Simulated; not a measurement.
# Relaxing lutetium (omega (AlB2-type))

Theory: DFT, r2SCAN, plane waves (500 eV) with PAW, scalar-relativistic. The PAW files were generated under PBE, with cores re-solved for the functional.

k-point mesh 7×7×9, Fermi-Dirac smearing 0.1 eV, no spin polarisation. Cell and atoms relax.

Starting structure:

```cif
data_structure
_symmetry_space_group_name_H-M 'P 1'
_symmetry_Int_Tables_number 1
_cell_length_a 5.5034
_cell_length_b 5.5034
_cell_length_c 3.3736
_cell_angle_alpha 90.000
_cell_angle_beta 90.000
_cell_angle_gamma 120.000
_cell_volume 88.49
loop_
_atom_site_label
_atom_site_type_symbol
_atom_site_fract_x
_atom_site_fract_y
_atom_site_fract_z
_atom_site_occupancy
Lu1 Lu 0.00000 0.00000 0.00000 1
Lu2 Lu 0.33333 0.66667 0.50000 1
Lu3 Lu 0.66667 0.33333 0.50000 1
```

The pressure at the start is -0.9 GPa. By how much does the volume change?

From 29.50 to 28.90 Å³ per atom, -2.0 %. The final cell has a = 5.427 Å, c = 3.399 Å (c/a = 0.626).

How much energy does the relaxation gain?

3.9 meV per atom.

Timing: the r2SCAN relaxation behind this (3 atoms in its input) took 2.1 min (wall time) on one thread of Intel Xeon Platinum 8259CL (Skylake/Cascade Lake). The host was shared, and the program was a development build.
